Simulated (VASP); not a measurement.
# CsI: screened Coulomb integrals of an active space by constrained RPA

CsI, molecule in box, 2 atoms in the cell. PBE, constrained RPA for the effective Coulomb interaction; PAW potentials I_GW, Cs_sv_GW (PBE set).

Target states: HOMO-1 to LUMO+1; Empty bands asked for: 150; Cutoff of the response function (eV): 100.

## Input

INCAR.step1:
```
SYSTEM = CsI
ALGO = Normal
EDIFF = 1E-7
ENCUT = 350
GGA = PE
ISMEAR = -1
LASPH = .TRUE.
LCHARG = .FALSE.
LWAVE = .TRUE.
NELM = 150
PREC = Accurate
SIGMA = 0.02
```

INCAR.step2, as INCAR.step1 but for:
```
- ALGO = Normal
- NELM = 150
+ ALGO = Exact
+ LOPTICS = .TRUE.
+ NBANDS = 158
+ NELM = 1
```

INCAR.step3:
```
SYSTEM = CsI
ENCUT = 350
PREC = Accurate
ISMEAR = -1
SIGMA = 0.02
LASPH = .TRUE.
GGA = PE
ALGO = CRPA
NBANDS = 160
ENCUTGW = 100
PRECFOCK = Fast
LOCALIZED_BASIS = BLOCH
LWAVE = .FALSE.
LCHARG = .FALSE.
NCRPA_BANDS = 7 8 9 10
NTARGET_STATES = 7 8 9 10
```

KPOINTS:
```
k-points
0
Gamma
  1 1 1
```

POSCAR:
```
CsI
1.0
    5.5000000000      0.0000000000      0.0000000000
    0.0000000000      5.5000000000      0.0000000000
    0.0000000000      0.0000000000      8.8200000000
I Cs
1 1
Direct
    0.5000000000      0.5000000000      0.3120639500
    0.5000000000      0.5000000000      0.6879360500
```

Commands (each step's output is kept before the next begins):
```
cat potpaw_PBE.64/I_GW/POTCAR potpaw_PBE.64/Cs_sv_GW/POTCAR > POTCAR
cp INCAR.step1 INCAR
mpirun -np 4 vasp_std > vasp.out
cp INCAR.step2 INCAR
mpirun -np 4 vasp_std > vasp.out
cp INCAR.step3 INCAR
mpirun -np 4 vasp_std > vasp.out
```

## Result

- Screened Coulomb integral, mean over all pairs of target states (eV): 3.15
- Bare Coulomb integral, mean over all pairs (eV): 6.72

Target levels:

| Band | Energy (eV) | Occupation |
|---|---|---|
| 7 | -1.44 | 1.00 |
| 8 | -1.44 | 1.00 |
| 9 | -0.63 | 0.00 |
| 10 | 1.27 | 0.00 |

Screened density-density integrals (eV):

| Band | 7 | 8 | 9 | 10 |
|---|---|---|---|---|
| 7 | 5.16 | 4.78 | 1.83 | 1.92 |
| 8 | 4.78 | 5.16 | 1.83 | 1.92 |
| 9 | 1.83 | 1.83 | 3.60 | 3.73 |
| 10 | 1.92 | 1.92 | 3.73 | 4.53 |

Screened exchange integrals (eV):

| Band | 7 | 8 | 9 | 10 |
|---|---|---|---|---|
| 7 | 5.16 | 0.58 | 0.01 | 0.01 |
| 8 | 0.58 | 5.16 | 0.01 | 0.01 |
| 9 | 0.01 | 0.01 | 3.60 | 0.77 |
| 10 | 0.01 | 0.01 | 0.77 | 4.53 |

Bare density-density integrals (eV):

| Band | 7 | 8 | 9 | 10 |
|---|---|---|---|---|
| 7 | 10.63 | 10.04 | 4.51 | 4.49 |
| 8 | 10.04 | 10.63 | 4.51 | 4.49 |
| 9 | 4.51 | 4.51 | 7.11 | 7.35 |
| 10 | 4.49 | 4.49 | 7.35 | 8.38 |

Limits: bands 7 and 8 have equal energies, and equal levels are mixed arbitrarily, so single integrals with them aren't fixed; the molecule sits in a small periodic box, whose images bear on all the integrals, and no larger one was tried.

VASP 6.6.1 took 39 s on 4 cores (Intel Xeon 6975P-C (Granite Rapids)), a shared host.
